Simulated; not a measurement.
B2SbAs, ordered on the zincblende lattice with 8 atoms a cell, 8 atoms and 72 valence electrons in a cell of about 126 Å³, was run 6 times in a PAW code, each time on 4 threads of Arm Neoverse V2, with other jobs on the host. The times are single readings and vary with the host's load.

```json
{"run": "relaxation, r2SCAN", "k mesh": "6×6×4", "irreducible k": "47", "cutoff (eV)": "500", "plane waves": "3219", "bands": "44", "SCF iterations": "30", "wall time": "?", "peak host memory (GiB)": "?"}
{"run": "bands, PBE", "k mesh": "8×8×4", "irreducible k": "78", "cutoff (eV)": "420", "plane waves": "2459", "bands": "42", "SCF iterations": "7", "wall time": "?", "peak host memory (GiB)": "?"}
{"run": "single point, r2SCAN", "k mesh": "8×8×4", "irreducible k": "78", "cutoff (eV)": "500", "plane waves": "3219", "bands": "42", "SCF iterations": "7", "wall time": "32 s", "peak host memory (GiB)": "0.95"}
{"run": "single point, HSE06", "k mesh": "4×4×4", "irreducible k": "24", "cutoff (eV)": "420", "plane waves": "2459", "bands": "42", "SCF iterations": "18", "wall time": "3.8 min", "peak host memory (GiB)": "3.1"}
{"run": "single point, PBE+SOC", "k mesh": "8×8×4", "irreducible k": "78", "cutoff (eV)": "420", "plane waves": "2459", "bands": "84", "SCF iterations": "9", "wall time": "?", "peak host memory (GiB)": "?"}
{"run": "single point, PBE0", "k mesh": "4×4×4", "irreducible k": "24", "cutoff (eV)": "420", "plane waves": "2459", "bands": "42", "SCF iterations": "17", "wall time": "3.8 min", "peak host memory (GiB)": "3.1"}
```

Task: What time and memory did the runs marked ? need?

Result:
```json
{"run": "relaxation, r2SCAN", "wall time": "78 s", "peak host memory (GiB)": "0.92"}
{"run": "bands, PBE", "wall time": "18 s", "peak host memory (GiB)": "0.64"}
{"run": "single point, PBE+SOC", "wall time": "110 s", "peak host memory (GiB)": "2.1"}
```

Only the levels marked +SOC include spin-orbit coupling.
